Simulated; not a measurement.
**A plane-wave run on BaNbS3**

The input, for the program (plane waves, PAW):

```yaml
crystal:
  lattice:
    - [6.76902, 0.0, 0.0]
    - [-3.38451, 5.862143, 0.0]
    - [0.0, 0.0, 5.679411]
  atoms:
    - { symbol: Ba, position: [0.3333, 0.6667, 0.75] }
    - { symbol: Ba, position: [0.6666, 0.3333, 0.25] }
    - { symbol: S, position: [0.1686, 0.3372, 0.25] }
    - { symbol: S, position: [0.8314, 0.1686, 0.75] }
    - { symbol: S, position: [0.6628, 0.8314, 0.25] }
    - { symbol: S, position: [0.8314, 0.6628, 0.75] }
    - { symbol: S, position: [0.1686, 0.8314, 0.25] }
    - { symbol: S, position: [0.3372, 0.1686, 0.75] }
    - { symbol: Nb, position: [0.0, 0.0, 0.0] }
    - { symbol: Nb, position: [0.0, 0.0, 0.5] }
  symmetry: { tolerance: 0.0003 }
kpoints:
  mp_grid: { grid: [6, 6, 6], shift: [0, 0, 0] }
  band_path:
    path:
      - [0.0, 0.0, 0.0]
      - [0.50000001, -1.0e-08, 0.0]
      - [0.33333334, 0.33333332, 0.0]
      - [0.0, 0.0, 0.0]
      - [0.0, 0.0, 0.5]
      - [0.50000001, -1.0e-08, 0.5]
      - [0.33333334, 0.33333332, 0.5]
      - [0.0, 0.0, 0.5]
      - [0.50000001, -1.0e-08, 0.5]
      - [0.50000001, -1.0e-08, 0.0]
      - [0.33333334, 0.33333332, 0.5]
    npoints: 6
magnetization:
  spin_polarized: false
scf:
  occupations: { method: fermi_dirac }
  lower_state_search: "off"
  max_iter: 200
hamiltonian:
  pseudopotentials: { kind: paw }
  xc: pbe
basis:
  ecutwfc: 420
  fft_grid_basis: typed
output:
  forces: true
  stress: true
  eigenvalues: true
  bader: true
  populations: true
  elf: true
  write_potential: true
  volumetric_format: npy
  dos:
    e_range: [-12, 8]
    de: 0.05
    projected: { site_lists: { Ba: [Ba], Nb: [Nb], S: [S] } }
checkpoint:
  read: saved_state
```

The run starts from an earlier solution of this cell. 

Output (shortened):

```
Warning: the atoms were moved onto the symmetric positions of the space group found under crystal.symmetry.tolerance 3.0e-4 (fractional; no operation is sought that the atoms, as they stand in a round, miss by more than twice it, and no atom is moved by as much as it), and the run uses the moved positions.
Pseudopotentials: kind: paw
Pseudopotential: Ba, paw, valence charge 10, recommended cutoff 420 eV (normal), Ba.paw
Pseudopotential: S, paw, valence charge 6, recommended cutoff 420 eV (normal), S.paw
Pseudopotential: Nb, paw, valence charge 13, recommended cutoff 420 eV (normal), Nb.paw
Functional definition: PBE
  exchange = pbe_x(kappa = kappa, mu = beta*pi^2/3)
  correlation = pbe_c(beta = beta)
Crystal: 10 atoms, lattice volume = 225.364 Å³
Basis set: ecut = 420 eV, 4435 PW (Γ), exchange–correlation on 96×96×80 points (8 copies of the dense FFT grid, shifted against one another)
Bands: 51, of which v1, the nominal top of the filled ones, is band 41 counted from 1 (40 counted from 0)
Symmetry: 24 space group operations
Space group: P63/mmc (ITA 194), of the structure as read, at distance tolerance 1.8e-3 Å
k-points: 28 of 216
Initial density: read from a saved state, or passed on in memory by an earlier SCF of this step, an earlier step, the calling program or the single point that the run made first
Functional: x = pbe(κ = 0.804, μ = 0.2195), c = pbe(β = 0.0667)
Free energy (F): -26430.7627 eV
Harris-Foulkes:  -26430.7627 eV  (|F-HF|=4.29e-9)
Internal energy: -26430.6457 eV  (E = F + TS)
E sigma→0 (E₀):  -26430.7042 eV
Entropy (-TS):   -0.1169 eV (-11.692 meV/atom)
Fermi energy:    10.2092 eV
--- Per-component energies (eV) ---
  E_band       = -340.9825
  E_kinetic    = 1781.5701
  E_local      = -4042.8625  (includes V_loc(G=0)·N_el)
  E_nonlocal   = 520.0494
  E_hartree    = 1474.2595
  E_xc         = -1278.8239
  E_vxc        = -1233.5225  (∫ρ·V_xc dr)
  E_paw        = -20199.1716  (= ΣΔE_a)
  E_vpaw       = -314.7360  (= ΣTr[D̂ρ^β])
  E_aug_tail   = 0.0000  (compensation charges beyond the density's cutoff)
  E_ewald      = -4685.6667
  E_smearing   = -0.1169  (= −TS)
--- Stress (GPa, compression-positive) ---
        6.3564       0.0000       0.0000
        0.0000       6.3564       0.0000
        0.0000       0.0000       5.5930
  P = ⅓ Tr σ = 6.1019 GPa (61.019 kbar)
--- Bader charges: 10 sites ---
  site symbol  charge [e]  shift [e]
     0     Ba      1.5055     0.0000
     1     Ba      1.5055     0.0000
     2      S     -1.0769     0.0007
     3      S     -1.0769     0.0007
     4      S     -1.0769     0.0007
     5      S     -1.0769     0.0007
     6      S     -1.0769     0.0007
     7      S     -1.0769     0.0007
     8     Nb      1.7251     0.0020
     9     Nb      1.7252     0.0020
```

Total energies depend on the potentials used, so only differences within one code and one set of settings carry meaning.

Origin: a known structure type with other elements, at an estimated volume, so it need not be a known compound. Caveats: many states at the Fermi level without spin polarisation, so a magnetic state may lie lower.

Cost: the run behind this (10 atoms in its input) took 78 s on one thread (processor not recorded). The program was a development build.
